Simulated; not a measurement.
Start of a relaxation of ZrS2:

```cif
data_structure
_symmetry_space_group_name_H-M 'P 1'
_symmetry_Int_Tables_number 1
_cell_length_a 6.5922
_cell_length_b 5.3505
_cell_length_c 5.2838
_cell_angle_alpha 76.615
_cell_angle_beta 52.147
_cell_angle_gamma 51.237
_cell_volume 111.16
loop_
_atom_site_label
_atom_site_type_symbol
_atom_site_fract_x
_atom_site_fract_y
_atom_site_fract_z
_atom_site_occupancy
Zr1 Zr 0.26464 0.26464 0.23536 1
Zr2 Zr 0.76464 0.76464 0.73536 1
S1 S 0.31483 0.31483 0.68517 1
S2 S 0.85506 0.14981 0.85019 1
S3 S 0.65103 0.65103 0.34897 1
S4 S 0.14981 0.85506 0.14494 1
```

The calculation used an electronic-structure code, DFT PBE, scalar-relativistic, plane waves, PAW. Cutoff 420 eV, Gaussian smearing, Γ-centred meshes. Cell and atoms relax first on a coarse mesh and then on a finer one. In between, the cell is made exact in the group found at 0.06 Å. In metals the finer mesh still leaves noise of several meV/atom or more. The steps can't lower the symmetry of their start. No spin polarisation in the relaxation; trial moments died out in a coarse test.

A guess keeps its type if space group and coordination stay and the shape of the cell changes little (axis ratios within about 15 %, angles within 6°); the volume may change.

Question: Does it keep its structure type, or change into something else?

Answer: It doesn't keep its type. The symmetry goes from Fmm2 (No. 42) to I4/mcm (No. 140). The volume per atom shrinks by 1.9 %, from 18.5 to 18.2 Å³. The shortest distance goes from 2.56 Å (Zr–Zr) to 2.70 Å (Zr–S). Counting neighbours within 15 % of an atom's shortest distance, the start has S 5/6/11, Zr 10 and the end S 5, Zr 10. In detail, at the end Zr is surrounded by 8 S at 2.70 Å and 2 Zr at 3.10 Å; around S lie 4 Zr at 2.70 Å and 1 S at 2.80 Å.

```cif
data_structure
_symmetry_space_group_name_H-M 'I4/mcm'
_symmetry_Int_Tables_number 140
_cell_length_a 5.9277
_cell_length_b 5.9277
_cell_length_c 6.2037
_cell_angle_alpha 90.000
_cell_angle_beta 90.000
_cell_angle_gamma 90.000
_cell_volume 217.99
loop_
_atom_site_label
_atom_site_type_symbol
_atom_site_symmetry_multiplicity
_atom_site_Wyckoff_symbol
_atom_site_fract_x
_atom_site_fract_y
_atom_site_fract_z
_atom_site_occupancy
Zr1 Zr 4 a 0.00000 0.00000 0.25000 1
S1 S 8 h 0.16676 0.33324 0.50000 1
```

Energies over the elements count from the elements' standard structures at the same level, with no fitted energy shifts.

Question: At what energy does it end?

Answer: −1.19 eV/atom. A negative formation energy is needed for stability but isn't enough: competing phases decide.

The last run used a 10×10×10 mesh for its 6-atom cell and Gaussian smearing of 0.10 eV. The reference form of S is held partly by dispersion forces, which this level lacks. A structure relaxed within its symmetry needn't be a true minimum.

In counts of neighbours, a slash parts the counts of unlike sites.

Wall-clock times with 6 atoms in the input, where recorded: PBE single point (2 runs), 4.1 to 11 s each; PBE cell relaxation (2 runs), 59 s to 3.4 min each. They ran on one thread of Intel Xeon Platinum 8375C (Ice Lake). Launch command: `dft run input.yaml --threads 1 --pin off --max-ram 2560MiB --backend cpu --events-out ev --progress --plain --runs-dir out`. The times give a sense of scale, and aren't a controlled comparison. The hosts were shared, so the times are rough. The program was a development build.
